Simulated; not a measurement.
Input and command of a calculation (plane waves; scalar-relativistic PAW potentials unless the input names others):

```yaml
crystal:
  lattice:
    - [6.4783090088, 0.0, 0.0]
    - [0.0, 6.4783090088, 0.0]
    - [0.0, 0.0, 6.4783090088]
  atoms:
    - { symbol: "Y", position: [0.25, 0.25, 0.25] }
    - { symbol: "Y", position: [0.25, 0.75, 0.75] }
    - { symbol: "Y", position: [0.75, 0.75, 0.25] }
    - { symbol: "Y", position: [0.75, 0.25, 0.75] }
    - { symbol: Cl, position: [0.0, 0.5, 0.5] }
    - { symbol: Cl, position: [0.0, 0.5, 0.0] }
    - { symbol: Cl, position: [0.5, 0.0, 0.5] }
    - { symbol: Cl, position: [0.0, 0.0, 0.5] }
    - { symbol: Cl, position: [0.5, 0.0, 0.0] }
    - { symbol: Cl, position: [0.5, 0.5, 0.0] }
basis:
  ecutwfc: 420
kpoints:
  mp_grid: { grid: [6, 6, 6] }
hamiltonian:
  xc: pbe
scf:
  occupations: { method: gaussian, width: 0.1 }
  max_iter: 50
output:
  forces: true
  eigenvalues: true
  stress: true
total_charge: 6
```

```bash
dft run input.yaml --threads 1 --pin off --max-ram 2560MiB --backend cpu --events-out ev --progress --plain --runs-dir out
```

Abridged log:
```
Pseudopotentials: kind: paw
Pseudopotential: Y, paw, valence charge 11, recommended cutoff 420 eV (normal)
Pseudopotential: Cl, paw, valence charge 7, recommended cutoff 420 eV (normal)
Functional definition: PBE
Crystal: 10 atoms, lattice volume = 271.885 Å³
Basis set: ecut = 420 eV, 5377 PW (Γ), exchange–correlation on 90×90×90 points (8 copies of the dense FFT grid, shifted against one another)
Bands: 50, of which v1, the nominal top of the filled ones, is band 40 counted from 1 (39 counted from 0)
Symmetry: 48 space group operations
Space group: Pn-3m (ITA 224), of the structure as read, at distance tolerance 6.5e-5 Å
k-points: 20 of 216
Initial density: superposition of atomic densities (neutral atoms scaled as one to the charged cell's electrons: chi_scale 0, normalization atom), corrected by the library's trained network
Initial wavefunctions: pseudopotential atomic-orbital guess
Functional: x = pbe(κ = 0.804, μ = 0.21951497), c = pbe(β = 0.06672455)
SCF iter   1: F=—  HF=-21944.551982 eV  |F-HF|=—  |Δ(HF+E_count)|=         —  Δρ=6.45e-2  dr2=1.88e1  ethr=1.77e-3  ⟨swp⟩=4.8  Hψ=3524  notcnv=0
SCF iter   2: F=—  HF=-21938.165388 eV  |F-HF|=—  |Δ(HF+E_count)|=    6.39e0  Δρ=2.82e-2  dr2=5.22e0  ethr=1.77e-3  ⟨swp⟩=3.8  Hψ=2274  notcnv=0  defer=64
SCF iter   3: F=—  HF=-21936.086677 eV  |F-HF|=—  |Δ(HF+E_count)|=    2.08e0  Δρ=7.67e-3  dr2=5.13e-1  ethr=1.77e-3  ⟨swp⟩=4.4  Hψ=2446  notcnv=0  defer=48
automatic band count: iteration 3 solves 49 bands in place of 50: the levels show a gap, and the empty bands left out lie too high to hold charge; the band table lists the bands solved (type scf.n_extra_bands for more)
SCF iter   4: F=—  HF=-21936.091904 eV  |F-HF|=—  |Δ(HF+E_count)|=   5.23e-3  Δρ=2.46e-3  dr2=3.33e-2  ethr=6.41e-4  ⟨swp⟩=3.0  Hψ=1511  notcnv=0  defer=49
SCF iter   5: F=—  HF=-21936.128449 eV  |F-HF|=—  |Δ(HF+E_count)|=   3.65e-2  Δρ=6.71e-4  dr2=1.61e-3  ethr=4.16e-5  ⟨swp⟩=2.0  Hψ=1612  notcnv=0  defer=35
automatic band count: iteration 5 solves 48 bands in place of 49: the levels show a gap, and the empty bands left out lie too high to hold charge; the band table lists the bands solved (type scf.n_extra_bands for more)
SCF iter   6: F=—  HF=-21936.134891 eV  |F-HF|=—  |Δ(HF+E_count)|=   6.44e-3  Δρ=9.95e-5  dr2=4.84e-5  ethr=2.01e-6  ⟨swp⟩=2.0  Hψ=1704  notcnv=0  defer=35
SCF iter   7: F=—  HF=-21936.134931 eV  |F-HF|=—  |Δ(HF+E_count)|=   4.04e-5  Δρ=2.23e-5  dr2=2.35e-6  ethr=6.05e-8  ⟨swp⟩=2.0  Hψ=1680  notcnv=0  defer=35
SCF iter   8: F=—  HF=-21936.134939 eV  |F-HF|=—  |Δ(HF+E_count)|=   8.22e-6  Δρ=5.11e-6  dr2=1.25e-7  ethr=2.93e-9  ⟨swp⟩=2.0  Hψ=1612  notcnv=0  defer=35
SCF iter   9: F=-21936.134940 eV  HF=-21936.134940 eV  |F-HF|=1.49e-8  |Δ(HF+E_count)|=   3.81e-7  Δρ=8.73e-7  dr2=2.88e-9  ethr=1.25e-10  ⟨swp⟩=12.3  Hψ=4551  notcnv=0
SCF 1 converged in 9 iterations: F = -21936.134940 eV  dr2 = 2.88e-9
SCF converged after 9 iterations
Free energy (F): -21936.134940 eV
Harris-Foulkes:  -21936.134940 eV  (|F-HF|=1.49e-8)
Internal energy: -21936.134940 eV  (E = F + TS)
E sigma→0 (E₀):  -21936.134940 eV
Fermi energy:    5.850384 eV
--- Forces (eV/Å), atoms counted from 1 ---
  atom   1  Y      0.00000000     0.00000000     0.00000000
  atom   2  Y      0.00000000     0.00000000     0.00000000
  atom   3  Y      0.00000000     0.00000000     0.00000000
  atom   4  Y      0.00000000     0.00000000     0.00000000
  atom   5  Cl     0.00000000     0.00000000     0.00000000
  atom   6  Cl     0.00000000     0.00000000     0.00000000
  atom   7  Cl     0.00000000     0.00000000     0.00000000
  atom   8  Cl     0.00000000     0.00000000     0.00000000
  atom   9  Cl     0.00000000     0.00000000     0.00000000
  atom  10  Cl     0.00000000     0.00000000     0.00000000
--- Stress (GPa, compression-positive) ---
        6.398721       0.000000       0.000000
        0.000000       6.398721       0.000000
        0.000000       0.000000       6.398721
  P = ⅓ Tr σ = 6.3987 GPa (63.987 kbar)
```

**Question.** What is wrong with this input?

**Answer.** The fault is a net charge on a solid that should be neutral, 6 electrons a cell too few, offset by a uniform background, so that energy and pressure hang on that convention (total_charge: not typed → 6, the first being the value of the sound run). Setting it back cures it. The run converged all the same, with a total energy on another zero, pressure 6.40 GPa (with the neutralising background of the charged cell), largest force 0.000 eV/Å, gap on the mesh 2.77 eV, so convergence alone doesn't show that an input is right. A reference run on usual settings, whose relaxation ended at this geometry, converged, and the end of its own relaxation has pressure 0.00 GPa, largest force 0.000 eV/Å, no gap on the mesh.

It took 36 s on 1 thread of Intel(R) Xeon(R) Platinum 8259CL CPU @ 2.50GHz (Skylake/Cascade Lake), with other jobs on the host, peak memory 0.61 GiB.